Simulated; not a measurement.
These are results of an electronic-structure code, DFT PBE, scalar-relativistic, plane waves, PAW, not measurements. Each cell gets a short relaxation within its symmetry: 420 eV, a coarse mesh through Γ, smearing of 0.2 eV, at most 16 steps to 0.08 eV/Å and 0.8 GPa. No spin polarisation. Energies are free energies per atom, good to about 0.1 eV/atom between metallic cells, end volumes are rough, and groups of ends are read at 0.1 Å.

Two trial cells of Ca₃Zn₃Pd₂, not yet relaxed:

A.

```yaml
crystal:
  lattice:
    - [4.92722, 0.00000, 0.00000]
    - [-2.46361, 4.26710, 0.00000]
    - [0.00000, 0.00000, 7.10108]
  atoms:
    - { symbol: Ca, position: [0.50000, 0.00000, 0.00000] }
    - { symbol: Ca, position: [0.00000, 0.50000, 0.00000] }
    - { symbol: Ca, position: [0.50000, 0.50000, 0.00000] }
    - { symbol: Zn, position: [0.00000, 0.00000, 0.50000] }
    - { symbol: Zn, position: [0.00000, 0.00000, 0.24690] }
    - { symbol: Zn, position: [0.00000, 0.00000, 0.75310] }
    - { symbol: Pd, position: [0.33333, 0.66667, 0.77284] }
    - { symbol: Pd, position: [0.66667, 0.33333, 0.22716] }
```

B.

```yaml
crystal:
  lattice:
    - [5.20894, 0.00000, 0.00000]
    - [0.00000, 5.20894, 0.00000]
    - [0.00000, 0.00000, 5.91458]
  atoms:
    - { symbol: Ca, position: [0.50000, 0.00000, 0.50000] }
    - { symbol: Ca, position: [0.00000, 0.50000, 0.50000] }
    - { symbol: Ca, position: [0.50000, 0.50000, 0.00000] }
    - { symbol: Zn, position: [0.00000, 0.00000, 0.23824] }
    - { symbol: Zn, position: [0.00000, 0.00000, 0.76176] }
    - { symbol: Zn, position: [0.50000, 0.50000, 0.50000] }
    - { symbol: Pd, position: [0.50000, 0.00000, 0.00000] }
    - { symbol: Pd, position: [0.00000, 0.50000, 0.00000] }
```

Problem. Compare their energies before and after the relaxation.

Solution. As given, B is lower by 2.61 eV/atom. Relaxed, B is lower by 0.54 eV/atom, so the order holds. A goes from P-3m1 at 18.7 Å³/atom to P-3m1 at 37.0 Å³/atom and gains 2.18 eV/atom. B goes from P4/mmm at 20.1 Å³/atom to P4/mmm at 23.0 Å³/atom and gains 0.12 eV/atom. The closest pair in A goes from Zn–Zn at 1.80 Å to Zn–Zn at 2.40 Å. The closest pair in B goes from Ca–Pd and Ca–Zn at 2.60 Å to Zn–Zn at 2.48 Å. At the end: counting all near atoms (those within 1.25 times the shortest distance at each site; a plus sign parts nearer from farther groups; a slash parts the counts of unlike sites), A has Ca 2, Zn 2, Pd 3 and B has Ca 6/4+4, Zn 1+4/6, Pd 8. The lowest end among all the guesses of this search lies 0.29 eV/atom under the better of the two.

Timing: of two of the runs behind this (PBE cell relaxation; inputs of 8 atoms), the shorter took 50 s of wall time and the longer 4.3 min, on one thread of Arm Neoverse N1. Launch command: `dft run input.yaml --threads 1 --pin off --max-ram 2560MiB --backend cpu --events-out ev --progress --plain --runs-dir out`. The hosts were shared, so the times are rough. The program was a development build.
